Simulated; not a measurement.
Level of theory: DFT PBE, scalar-relativistic, plane waves, PAW. Several structures of Al2H3 were relaxed, and the powder pattern of one of them was computed from 10° to 70° in 2θ (λ = 1.5406 Å; lines under 1 % are left out).

Cu Kα1 powder pattern (kinematic, no thermal factors).
2θ (°) (relative intensity): 28.55 (61), 31.75 (87), 43.21 (100), 45.51 (44), 54.60 (40), 59.09 (9), 66.32 (13), 68.64 (21)

Task: Which structure gives it?
1.

Space group Pm-3m (No. 221). a = 3.694 Å, b = 3.694 Å, c = 3.694 Å, α = 90.00°, β = 90.00°, γ = 90.00°
```csv
atom,site,symmetry,x,y,z
Al,1b,m-3m,0.5000,0.5000,0.5000
Al,1a,m-3m,0.0000,0.0000,0.0000
H,3d,4/mm.m,0.5000,0.0000,0.0000
```

2.

Space group R-3m:H (No. 166). a = 4.402 Å, b = 4.402 Å, c = 11.841 Å, α = 90.00°, β = 90.00°, γ = 120.00°
```csv
atom,site,symmetry,x,y,z
Al,6c,3m,0.0000,0.0000,0.2398
H,9e,.2/m,0.5000,0.0000,0.0000
```

3.

Space group P4/mmm (No. 123). a = 3.983 Å, b = 3.983 Å, c = 3.124 Å, α = 90.00°, β = 90.00°, γ = 90.00°
```csv
atom,site,symmetry,x,y,z
Al,2f,mmm.,0.0000,0.5000,0.0000
H,2h,4mm,0.5000,0.5000,0.3592
H,1b,4/mmm,0.0000,0.0000,0.5000
```

Result: 3. Its strongest line, at 2θ = 43.21°, has d = λ/(2 sin θ) = 2.092 Å and is the (1 1 1) reflection of the conventional P4/mmm cell with a = 3.983 Å, c = 3.124 Å. The others have their strongest lines at 34.3° (1); 27.8° (2).

The cells needn't be stable.
